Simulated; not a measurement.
Theory: DFT PBE, scalar-relativistic, plane waves, PAW. All cells share a 420 eV cutoff and Γ-centred k meshes spaced about 0.3 Å⁻¹ or finer (0.25 for metals, 2π included). No spin polarisation in the final relaxations.

All energies are static (0 K, no zero-point motion). All come from trial cells, and lower structures may exist.

**Question.** Order these relaxed structures of Hf5S3 by energy, lowest first, with the energy over the lowest of them.
A. Space group P-6m2 (No. 187), hexagonal, a = 3.355 Å, c = 15.511 Å. Hf on a site of symmetry 3m is surrounded by 3 S at 2.65 Å and 3 Hf at 3.11 Å; Hf on a site of symmetry -6m2 has 6 S at 2.60 Å; around Hf on a second site of symmetry 3m lie 3 S at 2.62 Å and 3 Hf at 3.11 Å; around S on a site of symmetry 3m lie 6 Hf at 2.60–2.65 Å; 1 more site not described.
B. Space group P4/mmm (No. 123), tetragonal, a = 3.192 Å, c = 14.258 Å. Hf on a site of symmetry 4mm is surrounded by 4 S at 2.84 Å and 9 Hf at 3.19–3.27 Å; around Hf on a second site of symmetry 4mm lie 8 S at 2.74–2.77 Å and 6 Hf at 3.19–3.27 Å; Hf on a site of symmetry 4/mmm has 12 Hf at 3.19 Å; around S on a site of symmetry 4mm lie 8 Hf at 2.74–2.84 Å and 5 S at 3.16–3.19 Å; 1 more site not described.

**Answer.** A (0 meV/atom), B (314 meV/atom). Forms: A P-6m2; B P4/mmm. Counting S atoms around Hf (those within 1.25 times the shortest such distance or 1.15 times the sum of covalent radii; the shortest distance is added where it is long for a bond; a slash parts the counts of unlike sites): A has Hf 3/6; B has Hf 2 from 4.0 Å/4/8.

These runs have no spin–orbit coupling, which can matter for Hf. Cells relaxed within their symmetry can be saddle points. Some structure types and database cells were kept out of the candidates from the start, so a known form may be missing.

Cost: 4 of the runs behind this (PBE cell relaxation; inputs of 8 atoms) took 1.8 to 14 min of wall time each, on 1 to 4 threads of AMD EPYC 7571. Launch command of the longest: `dft run input.yaml --threads 1 --pin off --max-ram 2560MiB --backend cpu --events-out ev --progress --plain --runs-dir out`. The hosts were shared, so the times are rough. The program was a development build.
